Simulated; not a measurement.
Runs of the program on BAs. It takes space group Pmmm (No. 47, orthorhombic). The conventional cell has a = 2.128 Å, b = 3.174 Å, c = 4.951 Å, α = 90.00°, β = 90.00°, γ = 90.00°. B (site symmetry mmm) is surrounded by 2 B at 2.13 Å. As (site symmetry mmm) is surrounded by 2 As at 2.13 Å. The cell was built by a generator and needn't be a form met in nature.

```tsv
task	level	spin	cell	k mesh	points for each segment of the path	gap on the mesh (eV)	pressure (GPa)	relaxed volume (Å³/atom)
band structure	PBEsol	off	as given	12 × 8 × 6	14	none	2.4	-
relaxation of cell and atoms	LDA	off	relaxed	12 × 8 × 6	-	none	0.0	(a)
relaxation of cell and atoms	PBEsol	off	relaxed	12 × 8 × 6	-	none	0.0	12.56
band structure	LDA	SOC, no magnetisation	as given	9 × 6 × 5	14	none	0.5	-
```

Alike in all rows: potentials or basis built-in PAW; cutoff (eV) 420; smearing fermi-dirac 0.05 eV.

Task: Fill in the values left out.

Result: (a) 12.32.

Caveats: the PAW data sets come from PBE, with cores solved anew for the run's functional, which leaves a small shift of forces and pressure; this functional lacks dispersion, which binds the layers, so the pressure and a relaxed spacing across them are unreliable (some runs); the volume moved by over 15 % (some runs); the plane-wave basis is chosen anew once the cell has moved, so the energies of steps on either side of that aren't comparable (some runs).

A k mesh can miss the band edges, and rows without SOC leave out spin-orbit coupling on As.

A gap of «none» marks a metal or a gap under the smearing width.

Wall time of the runs with 2 atoms in the input: PBEsol band structure, 2.5 s; LDA band structure with spin-orbit coupling, 9.2 s; PBEsol cell relaxation, 36 s; LDA cell relaxation, 36 s. They ran on 2 threads of Arm Neoverse V2. Launch command: `dft run input.yaml --threads 2 --pin off --max-ram 5632MiB --backend cpu --events-out ev --progress --plain --runs-dir out`. This isn't a like-for-like benchmark. The hosts were shared, so the times are rough. The program was a development build.
